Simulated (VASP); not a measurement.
# Find the fault: O₂, hyperfine tensors

O₂, molecule in box, 2 atoms in the cell. PBE, hyperfine tensors; PAW potentials O (PBE set).

The run ends normally, but its results are wrong: isotropic part with core off by up to 276 % of the largest value; largest dipolar value off by up to 2.2 % of the largest value.

The input:

INCAR:
```
GGA = PE
PREC = Accurate
ENCUT = 600
EDIFF = 0.01
LREAL = F
LASPH = T
ALGO = Normal
NELM = 120
LWAVE = F
LCHARG = F
ISMEAR = 0
SIGMA = 0.01
ISPIN = 2
MAGMOM = 1 1
LORBIT = 11
NUPDOWN = 2
LHYPERFINE = T
NGYROMAG = -5.7742
```

KPOINTS:
```
k-points
0
Gamma
  1 1 1
```

POSCAR:
```
O
1.0
   10.0000000000      0.0000000000      0.0000000000
    0.0000000000      8.0000000000      0.0000000000
    0.0000000000      0.0000000000      8.0000000000
O
2
Direct
    0.4383299148      0.5000000000      0.5000000000
    0.5616700852      0.5000000000      0.5000000000
```

Commands:
```
cat potpaw_PBE.64/O/POTCAR > POTCAR
mpirun -np 4 vasp_gam > vasp.out
```

## Answer

Cause: threshold far too loose.

Changes that mend it:
```
- EDIFF = 0.01
+ EDIFF = 1e-07
```

The working inputs serve as the yardstick here. Their own meshes and cutoffs needn't be converged.

Run times: 3 timed runs behind this (inputs of 2 atoms) needed 8.7 s to 8.6 min of wall time each, on 4 MPI ranks of Intel Xeon 6975P-C (Granite Rapids). Of these: PBE relaxation, 8.6 min. The hosts were shared, so the times are rough.
